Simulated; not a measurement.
Computed with DFT PBE, scalar-relativistic, plane waves, PAW. All cells share a 420 eV cutoff and Γ-centred k meshes spaced at most about 0.3 Å⁻¹ (2π included). No spin polarisation.

Formation energies are uncorrected and refer to the elements' standard structures at the same level.

All energies are static (0 K, no zero-point motion). Larger cells and other orderings weren't all tried, so the list isn't exhaustive. Kohn–Sham gaps at this level usually fall short of measured ones. The reference form of As is held partly by dispersion forces, which this level lacks.

A search for Ga₃BAs₄ gave 4 distinct relaxed structures. Coordination counts As atoms around B and Ga (those within 1.25 times the shortest such distance or 1.15 times the sum of covalent radii). Cells relaxed within their symmetry can be saddle points.

Problem. What is the best candidate for Ga₃BAs₄?

Solution. The one with Ga and B ordered on zinc blende sites, space group I-42m (No. 121), reached from: Ga and B ordered on zinc blende sites. It has a = 5.517 Å, c = 10.951 Å, 20.8 Å³/atom, a gap of 0.66 eV on the mesh. Ga on a site of symmetry -42m is surrounded by 4 As at 2.52 Å; around Ga on a site of symmetry -4 lie 4 As at 2.46 Å; B is surrounded by 4 As at 2.13 Å; around As lie 1 B at 2.13 Å and 3 Ga at 2.46–2.52 Å. Its energy over the elements is −0.197 eV/atom. Whether it is stable depends on the other phases of the system, which aren't compared here. An observed structure of this formula, if there is one, may be missing.

```
Ga B As
1.0
    -2.75870    2.75870    5.47556
     2.75870   -2.75870    5.47556
     2.75870    2.75870   -5.47556
Ga B As
3 1 4
Direct
  0.00000 0.00000 0.00000
  0.25000 0.75000 0.50000
  0.75000 0.25000 0.50000
  0.50000 0.50000 0.00000
  0.60567 0.60567 0.44070
  0.16497 0.16497 0.55930
  0.83503 0.39433 0.00000
  0.39433 0.83503 0.00000
```

Problem. How much higher is the P-43m structure with 20.9 Å³/atom and coordination Ga 4, B 4 (reached from: Ga and B ordered on zinc blende sites)?

Solution. 41 meV/atom. Its gap on the mesh is 0.54 eV.

Problem. How much higher is the Amm2 structure with 21.1 Å³/atom and coordination Ga 4, B 4 (reached from: Ga and B ordered on zinc blende sites)?

Solution. 69 meV/atom. Its gap on the mesh is 0.07 eV.
